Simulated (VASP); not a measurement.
# SnS: screened Coulomb integrals of an active space by constrained RPA

SnS, molecule in box, 2 atoms in the cell. PBE, constrained RPA for the effective Coulomb interaction; PAW potentials S_GW, Sn_d_GW (PBE set).

Target states: HOMO-1 to LUMO+1; Empty bands asked for: 150; Cutoff of the response function (eV): 100.

## Input

INCAR.step1:
```
SYSTEM = SnS
ALGO = Normal
EDIFF = 1E-7
ENCUT = 350
GGA = PE
ISMEAR = -1
LASPH = .True.
LCHARG = .False.
LWAVE = .True.
NELM = 150
PREC = Accurate
SIGMA = 0.02
```

INCAR.step2, as INCAR.step1 but for:
```
- ALGO = Normal
- NELM = 150
+ ALGO = Exact
+ LOPTICS = .True.
+ NBANDS = 160
+ NELM = 1
```

INCAR.step3:
```
  ALGO = CRPA
  ENCUT = 350
  ENCUTGW = 100
  GGA = PE
  ISMEAR = -1
  LASPH = True
  LCHARG = False
  LOCALIZED_BASIS = BLOCH
  LWAVE = False
  NBANDS = 160
  NCRPA_BANDS = 9 10 11 12
  NTARGET_STATES = 9 10 11 12
  PREC = Accurate
  PRECFOCK = Fast
  SIGMA = 0.02
```

KPOINTS:
```
k-points
0
Gamma
  1 1 1
```

POSCAR:
```
SnS
1.0
    5.5000000000      0.0000000000      0.0000000000
    0.0000000000      5.5000000000      0.0000000000
    0.0000000000      0.0000000000      7.7100000000
S Sn
1 1
Direct
    0.5000000000      0.5000000000      0.3567428000
    0.5000000000      0.5000000000      0.6432572000
```

Commands (each step's output is kept before the next begins):
```
cat potpaw_PBE.64/S_GW/POTCAR potpaw_PBE.64/Sn_d_GW/POTCAR > POTCAR
cp INCAR.step1 INCAR
mpirun -np 4 vasp_std > vasp.out
cp INCAR.step2 INCAR
mpirun -np 4 vasp_std > vasp.out
cp INCAR.step3 INCAR
mpirun -np 4 vasp_std > vasp.out
```

## Result

- Screened Coulomb integral, mean over all pairs of target states (eV): 5.52
- Bare Coulomb integral, mean over all pairs (eV): 8.62

Target levels:

| Band | Energy (eV) | Occupation |
|---|---|---|
| 9 | -4.26 | 1.00 |
| 10 | -4.26 | 1.00 |
| 11 | -0.95 | 0.00 |
| 12 | -0.95 | 0.00 |

Screened density-density integrals (eV):

| Band | 9 | 10 | 11 | 12 |
|---|---|---|---|---|
| 9 | 6.80 | 6.06 | 5.08 | 4.93 |
| 10 | 6.06 | 6.80 | 4.93 | 5.08 |
| 11 | 5.08 | 4.93 | 5.89 | 5.38 |
| 12 | 4.93 | 5.08 | 5.38 | 5.89 |

Screened exchange integrals (eV):

| Band | 9 | 10 | 11 | 12 |
|---|---|---|---|---|
| 9 | 6.80 | 0.38 | 0.76 | 0.40 |
| 10 | 0.38 | 6.80 | 0.40 | 0.76 |
| 11 | 0.76 | 0.40 | 5.89 | 0.37 |
| 12 | 0.40 | 0.76 | 0.37 | 5.89 |

Bare density-density integrals (eV):

| Band | 9 | 10 | 11 | 12 |
|---|---|---|---|---|
| 9 | 11.04 | 10.06 | 7.84 | 7.63 |
| 10 | 10.06 | 11.04 | 7.63 | 7.84 |
| 11 | 7.84 | 7.63 | 8.78 | 8.11 |
| 12 | 7.63 | 7.84 | 8.11 | 8.78 |

Limits: bands 9 and 10 have equal energies; bands 11 and 12 have equal energies, and equal levels are mixed arbitrarily, so single integrals with them aren't fixed; the molecule sits in a small periodic box, whose images bear on all the integrals, and no larger one was tried.

VASP 6.6.1 took 22 s on 4 cores (AMD EPYC 9R45 (Zen 5)), a shared host.
